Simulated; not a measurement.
Level of theory: DFT PBE, scalar-relativistic, plane waves, PAW. All cells share a 420 eV cutoff and Γ-centred k meshes spaced at most about 0.3 Å⁻¹ (about 0.25 or finer for metals, 2π included). No spin polarisation.

Temperature and zero-point effects are left out.

Compare these two cells of Be3Cd2S, each relaxed at this level.

A.

Space group P6/mmm (No. 191). a = 4.820 Å, b = 4.820 Å, c = 4.565 Å, α = 90.00°, β = 90.00°, γ = 120.00°
| atom | site | symmetry | x | y | z |
| --- | --- | --- | --- | --- | --- |
| Be | 3f | mmm | 0.5000 | 0.0000 | 0.0000 |
| Cd | 2d | -6m2 | 0.3333 | 0.6667 | 0.5000 |
| S | 1a | 6/mmm | 0.0000 | 0.0000 | 0.0000 |

B.

Space group P6/mmm (No. 191). a = 4.683 Å, b = 4.683 Å, c = 7.756 Å, α = 90.00°, β = 90.00°, γ = 120.00°
```tsv
atom	site	symmetry	x	y	z
Be	2e	6mm	0.0000	0.0000	0.7601
Be	1b	6/mmm	0.0000	0.0000	0.5000
Cd	2d	-6m2	0.3333	0.6667	0.5000
S	1a	6/mmm	0.0000	0.0000	0.0000
```

**Question.** Which would you expect to be lower, and how large is the difference?

**Answer.** A is lower, by 104 meV/atom. A has space group P6/mmm (No. 191), 15.3 Å³/atom and no gap on its mesh; B has space group P6/mmm (No. 191), 24.6 Å³/atom and no gap. Counting Be or Cd atoms around S (for each partner element, those within 1.25 times its shortest distance or 1.15 times the sum of covalent radii, where it is the nearest in units of that sum or under 1.3; the shortest distance is added where it exceeds 1.18 times the sum of covalent radii), A has S 6 from 2.4 Å and B has S 2. The denser one is the lower, and pressure would at first widen the difference. Even the lower one lies +0.25 eV/atom against the reference forms of the elements (uncorrected), so neither is stable at this level. Both come from invented guesses. The lowest form computed isn't among them: it has space group P-6m2 (No. 187), 21.0 Å³/atom and lies 64 meV/atom below the best shown.

Cells relaxed within their symmetry can be saddle points. Some candidate types were left out of the draw beforehand, so a known form may be missing.
